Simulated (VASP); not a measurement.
Here is a VASP 6.6.1 calculation.

The input INCAR:

```
PREC     = Accurate       # precision mode
ENCUT    = 520            # plane-wave cutoff, eV
EDIFF    = 1E-6           # SCF threshold, eV
ISMEAR   = 1              # smearing method
SIGMA    = 0.1            # smearing width, eV
LREAL    = False          # projectors in reciprocal space
LASPH    = True           # aspherical terms in the spheres
NELM     = 60             # most SCF steps
ALGO     = Normal         # electronic algorithm
ISIF     = 2              # what is computed and relaxed
LWAVE    = False          # write WAVECAR
LCHARG   = False          # write CHGCAR
GGA      = PE             # functional
NBANDS   = 84             # bands
KPAR     = 4
```

File KPOINTS:

```
Automatic mesh
0
Gamma
  29 29 4
```

POSCAR

```
Zn                                      
1.0
    2.6859310000      0.0000000000      0.0000000000
   -1.3429655000      2.3260845200      0.0000000000
    0.0000000000      0.0000000000     29.3901149512
  Zn            
    12
Direct
     0.0000000000000000    0.0000000000000000    0.0004561278207129
     0.3333330000000032    0.6666669999999968    0.0838548812659308
     1.0000000000000000    0.0000000000000000    0.1661451187340692
     0.3333330000000032    0.6666669999999968    0.2495438721792871
     0.6666669999999968    0.3333330000000032    0.3337894578207150
     0.0000000000000000    1.0000000000000000    0.4171882212659265
     0.6666669999999968    0.3333330000000032    0.4994784487340714
     0.0000000000000000    0.0000000000000000    0.5828772021792892
     0.3333330000000032    0.6666669999999968    0.6671227978207108
     0.6666669999999968    0.3333330000000032    0.7505215512659288
     0.3333330000000032    0.6666669999999968    0.8328117787340733
     0.6666669999999968    0.3333330000000032    0.9162105421792850
```

Potentials or basis: VASP PAW PBE potentials, release 64 (Zn).

Command:

```console
$ cat potpaw_PBE.64/Zn/POTCAR > POTCAR
$ mpirun -np 4 vasp_std > vasp.out
```

Q: Predict the pressure.

A: -0.3 GPa.

Q: Estimate the band gap on the k mesh.

A: None (metal or under the smearing width).

Stress tensor (GPa, compression positive):
```
-0.44  0.00  0.00
 0.00 -0.44  0.00
 0.00  0.00 -0.03
```

Timing: the PBE single point behind this (12 atoms in its input) took 16 min of wall time on 4 MPI ranks of Intel Xeon 6975P-C (Granite Rapids). The host was shared with other jobs.
